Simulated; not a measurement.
# Bi started on a Si site next to a Si vacancy in β-Si3N4, 41 atoms, charge −1 (first site at 0.232, 0.406, 0.417 in fractions of the cell)

All numbers come from an electronic-structure code (PAW, plane waves, no spin–orbit coupling) at the single k point (¼, ¼, ¼) without its symmetry partners. The atoms were relaxed with PBEsol in a fixed cell; other functionals are single points on those atoms unless said otherwise. The valence top and gap of the host come from its small cell on a dense mesh, with the band extrema sought between the mesh points, lined up by the mean potential, PBEsol gap 4.19 eV, HSE06 gap 5.76 eV. The charge correction uses an assumed dielectric constant of 8.

Cell: a = 7.625 Å, b = 7.625 Å, c = 8.731 Å, α = 90.00°, β = 90.00°, γ = 120.00°.

Nearest atoms after relaxation, from the placed atom (for vacancies from the middle of the vacant sites): N at 2.13 Å, N at 2.13 Å, N at 2.37 Å, N at 2.60 Å, N at 2.63 Å, Si at 2.91 Å, N at 2.93 Å, N at 3.03 Å.

Chemical potentials μ are those of reference phases of the elements at zero temperature by the same functional (the usual solids, diamond for C, grey Sn, and the molecules H2, N2, O2, F2, Cl2, Br2 and S8).

```csv
functional,E(defect) − E(host) − Σ nμ + q·E_VBM (eV),monopole (eV),alignment (eV),formation energy at E_F = VBM (eV),moment (μB),"wall time, shared host"
PBEsol,16.28,0.33,-0.15,16.46,0 (no spin),78 s on 7 threads of Neoverse-V2 (relaxation)
```

Estimate the formation energy and moment that HSE06 gives on these atoms.

18.65 eV at E_F = VBM (18.46 eV before the monopole term 0.33 eV and the alignment -0.14 eV), moment 0 (no spin).

HSE06 one-electron levels near the gap (the ten most localised at most), from the host's valence top, not corrected for the charge's images:

```tsv
level (eV)	spin	filling	atoms sharing it	element of the atom with most weight
-0.12	both	2.00	9.4	N
0.10	both	2.00	6.3	N
0.85	both	2.00	6.4	N
2.77	both	0.00	3.7	N
4.63	both	0.00	8.9	Si
5.30	both	0.00	9.9	Bi
5.95	both	0.00	11.7	Bi
```

All elements are taken at their own reference at once; growth conditions shift these energies, within the limits that competing phases set.

One k point and a cell of this size can leave errors of several tenths of an eV in such numbers.
